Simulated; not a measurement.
Method: DFT PBE, scalar-relativistic, plane waves, PAW. All cells share a 420 eV cutoff and Γ-centred k meshes spaced about 0.3 Å⁻¹ or finer (0.25 for metals, 2π included). No spin polarisation in the final relaxations.

All energies are static (0 K, no zero-point motion). All come from trial cells, and lower structures may exist.

Question: These unrelaxed guesses for AlMoW₃ are each relaxed within their symmetry. Order them by the energy at which they end, lowest first.
A.

Space group I4mm (No. 107). a = 3.195 Å, b = 3.195 Å, c = 15.975 Å, α = 90.00°, β = 90.00°, γ = 90.00°
| atom | site | symmetry | x | y | z |
| --- | --- | --- | --- | --- | --- |
| Al | 2a | 4mm | 0.0000 | 0.0000 | 0.0000 |
| Mo | 2a | 4mm | 0.0000 | 0.0000 | 0.2000 |
| W | 2a | 4mm | 0.5000 | 0.5000 | 0.1000 |
| W | 2a | 4mm | 0.0000 | 0.0000 | 0.4000 |
| W | 2a | 4mm | 0.5000 | 0.5000 | 0.3000 |

B.

Space group I4mm (No. 107). a = 3.195 Å, b = 3.195 Å, c = 15.975 Å, α = 90.00°, β = 90.00°, γ = 90.00°
```json
{"atom": "Al", "site": "2a", "symmetry": "4mm", "x": "0.0000", "y": "0.0000", "z": "0.0000"}
{"atom": "Mo", "site": "2a", "symmetry": "4mm", "x": "0.5000", "y": "0.5000", "z": "0.1000"}
{"atom": "W", "site": "2a", "symmetry": "4mm", "x": "0.0000", "y": "0.0000", "z": "0.2000"}
{"atom": "W", "site": "2a", "symmetry": "4mm", "x": "0.0000", "y": "0.0000", "z": "0.4000"}
{"atom": "W", "site": "2a", "symmetry": "4mm", "x": "0.5000", "y": "0.5000", "z": "0.3000"}
```

C.

Space group R3m:H (No. 160). a = 4.518 Å, b = 4.518 Å, c = 13.835 Å, α = 90.00°, β = 90.00°, γ = 120.00°
```csv
atom,site,symmetry,x,y,z
Al,3a,3m,0.0000,0.0000,0.0000
Mo,3a,3m,0.3333,0.6667,0.0667
W,3a,3m,0.0000,0.0000,0.2000
W,3a,3m,0.3333,0.6667,0.2667
W,3a,3m,0.6667,0.3333,0.1333
```

Answer: C (ends in R3m, 0 meV/atom), B (ends in I4mm, 57 meV/atom), A (ends in I4mm, 109 meV/atom).

These runs have no spin–orbit coupling, which can matter for W. Cells relaxed within their symmetry can be saddle points. Some types were kept out of the candidates beforehand, so the set may lack a known form.

Run times: 6 of the runs behind this (PBE cell relaxation; inputs of 5 atoms) took 27 s to 6.3 min of wall time each (median 3.1 min), on one thread of Intel Xeon Platinum 8259CL (Skylake/Cascade Lake). Launch command: `dft run input.yaml --threads 1 --pin off --max-ram 2560MiB --backend cpu --events-out ev --progress --plain --runs-dir out`. The hosts were shared with other jobs. The program was a development build.
